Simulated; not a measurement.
**HfSiSe, a known structure type with other elements, at an estimated volume**

```
CELL_PARAMETERS angstrom
3.58240 0.00000 0.00000
0.00000 3.58240 0.00000
0.00000 0.00000 8.14182
ATOMIC_POSITIONS crystal
Si 0.00000 0.00000 0.00000
Si 0.50000 0.50000 0.00000
Se 0.00000 0.50000 0.61500
Se 0.50000 0.00000 0.38500
Hf 0.00000 0.50000 0.26900
Hf 0.50000 0.00000 0.73100
```

Level: PBE, no spin polarisation; 420 eV; 7×7×3 Γ-centred mesh; fermi-dirac occupations (width 0.0303 eV); the program, fixed geometry.

Problem. How is the charge shared?

Solution. Bader charges in e: Hf +1.63, Si -0.59, Se -1.04. In the mean Hf gives up most and Se takes most.

Problem. Where is the largest force?

Solution. The largest is on Hf5 (and as large on other atoms): 1.62 eV/Å, components (0.00, 0.00, -1.62). It makes 110° with the line to a nearest neighbour, Se4 at 2.70 Å.

Problem. Is there a gap?

Solution. It is a metal, with about 0.38 states/eV a cell as the mean within 0.25 eV of the Fermi level, mostly Hf d (67 %) and Si p (15 %).

Problem. What does the stress say?

Solution. The pressure is 5.3 GPa (compression positive), so with the atoms held at these fractions the cell would first expand; the forces are large, so a full relaxation may end otherwise. The principal stresses 3.2, 6.4, 6.4 GPa differ, so its shape would change too.

Problem. Is it stable against the elements?

Solution. -0.94 eV an atom against the elements' usual phases (free molecules for gases, crystals otherwise, with no correction for O₂ or N₂), so it is bound against them; other compounds may still compete. Relaxing would lower it.

Origin: a known structure type with other elements, at an estimated volume, so it need not be a known compound. Caveats: atoms or cell far from equilibrium.

The run behind this (6 atoms in its input) needed 52 s of wall time on one thread (processor not recorded). The program was a development build.
